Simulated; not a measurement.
**HfSi, a known structure type with other elements, at an estimated volume**

```
Hf Si
1.0
    -0.00201    2.54954    2.55112
     2.54970   -0.00121    2.55032
     2.55015    2.54919   -0.00167
Hf Si
1 1
Direct
  0.99450 0.99158 0.97020
  0.51802 0.50246 0.54676
```

Single point with PBEsol, no spin polarisation. Cutoff 420 eV, PAW datasets, 6×6×6 (shifted by 0.5, 0.5, 0.5 steps) k mesh, fermi-dirac filling (width 0.1 eV).

- Charges: Bader charges in e: Hf +1.10, Si -1.10. In the mean Hf gives up most and Si takes most.
- Forces: The largest is on Hf1 (and as large on other atoms): 5.05 eV/Å, components (3.13, 3.85, 0.95). It makes 134° with the line to a nearest neighbour, Si2 at 2.31 Å.
- Stress: The pressure is 26.0 GPa (compression positive), so with the atoms held at these fractions the cell would first expand; the forces are large, so a full relaxation may end otherwise. The principal stresses 13.4, 24.3, 40.4 GPa differ, so its shape would change too.
- Electronic structure: It is a metal, with about 0.077 states/eV a cell as the mean within 0.25 eV of the Fermi level, mostly Hf d (70 %) and Si p (26 %).

Origin: a known structure type with other elements, at an estimated volume, so it need not be a known compound. Caveats: the k mesh is coarse if the cell is a metal; atoms or cell far from equilibrium.

Run time: the run behind this (2 atoms in its input) took 38 s of wall time on one thread (processor not recorded). The program was a development build.
